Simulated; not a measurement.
The cell is a free-standing Janus 1T monolayer of SnClI; cell and atoms were relaxed with r2SCAN. In-plane lattice: a = 4.401 Å, b = 4.401 Å, γ = 120.0°; thickness between the outer nuclei 3.29 Å. Around Sn lie 3 Cl at 2.88 Å and 3 I at 3.19 Å; around Cl lie 3 Sn at 2.88 Å; around I lie 3 Sn at 3.19 Å.

```
Sn Cl I
1.0
     4.40068    0.00000    0.00000
    -2.20034    3.81110    0.00000
     0.00000    0.00000   29.99736
Sn Cl I
1 1 1
Direct
  0.00000 0.00000 0.30633
  0.33333 0.66667 0.35172
  0.66667 0.33333 0.24203
```
The sheet repeats along a and b alone.

The questions ask for values computed with an electronic-structure code on this geometry. (Calculated; non-magnetic; the phase may be known or hypothetical.)

Given (6×6×1 mesh): r2SCAN gives an indirect gap of 2.71 eV, from K to Γ; the least direct gap is 3.21 eV at Γ–M (0.10 of the way from Γ).

(1) How does the gap change from r2SCAN to LDA (6×6×1)?

(2) How does the gap change from r2SCAN to PBE+SOC (6×6×1)?

(3) Roughly how does the cost of the HSE06 run (6×6×1) compare with r2SCAN's (6×6×1)?

(4) What do these levels agree on?

## Answers

(1) The LDA gap is indirect, 2.26 eV (K to Γ), below the direct gap of 2.76 eV at Γ–M (0.10 of the way from Γ). The gap differs by -0.45 eV from r2SCAN's.

(2) The PBE+SOC gap is indirect, 2.20 eV (K to Γ), below the direct gap of 2.55 eV at Γ–M (0.10 of the way from Γ). Spin-orbit coupling itself accounts for -0.195 eV. The gap differs by -0.51 eV from r2SCAN's.

(3) About 23 times as much (14 core-minutes against 40 core-seconds, on 4 threads of Arm Neoverse V2, on a shared host).

(4) r2SCAN covers 42 % of the step from PBE to HSE06. Spin-orbit coupling moves the least or the direct gap by up to 0.34 eV, so it has to be included where a tenth of an eV counts. All these functionals give a gap of the same kind, indirect.

Only the levels marked +SOC include spin-orbit coupling.

The meshes of the hybrids are coarse, so their gaps aren't converged to the digits shown.

For some runs the program warns that the potential is rough where the density is thin, which bears on empty states near the vacuum.
